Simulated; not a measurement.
Free-standing sheet of SiSnCl2 (a trial structure of the chair type), cell area 16.379 Å²:

```
CELL_PARAMETERS angstrom
4.34885 0.00000 0.00000
-2.17442 3.76621 0.00000
0.00000 0.00000 34.54667
ATOMIC_POSITIONS crystal
Si 0.33333 0.66667 0.47383
Sn 0.66667 0.33333 0.45214
Cl 0.33333 0.66667 0.53437
Cl 0.66667 0.33333 0.38412
```

Method: DFT PBE+D3(BJ), scalar-relativistic, plane waves, PAW. Settings: cutoff 420 eV, Γ-centred mesh 9×9×1 on the computed 4-atom cell, Gaussian smearing of 0.02 eV; no spin polarisation. The sheet is isolated along c (Coulomb cut-off).

In an external field along +c, atoms held, its energy changes by -29.095 meV a cell at +0.2 V/Å and by 8.558 meV at −0.2 V/Å.

(1) What dipole and polarisability along c does the sheet have?

(2) What thickness does that polarisability stand for?

(3) Predict the energy change at +0.35 V/Å.

Answers

(1) ΔE = −pF − αF²/2. The odd part gives p = −[ΔE(+F) − ΔE(−F)]/(2F) = 0.0941 e·Å a cell (0.452 D; the two faces differ). The even part gives α = −[ΔE(+F) + ΔE(−F)]/F² = 0.5134 e·Å²/V.

(2) α/(ε0·A) = 0.5134 × 180.95/16.379 = 5.67 Å. For a slab of thickness t and dielectric constant ε this equals t(1 − 1/ε), so it is the thickness over which the sheet would screen the field wholly.

(3) −p·0.35 − α·0.35²/2 = -64.39 meV; the calculation gives -64.39 meV, so the response is still linear.

Wall-clock times with 4 atoms in the input: PBE+D3(BJ) single point (3 runs), 25 to 26 s each; PBE+D3(BJ) cell relaxation, 46 s. They ran on one thread (processor not recorded). Each time covers all that its run computed. The program was a development build.
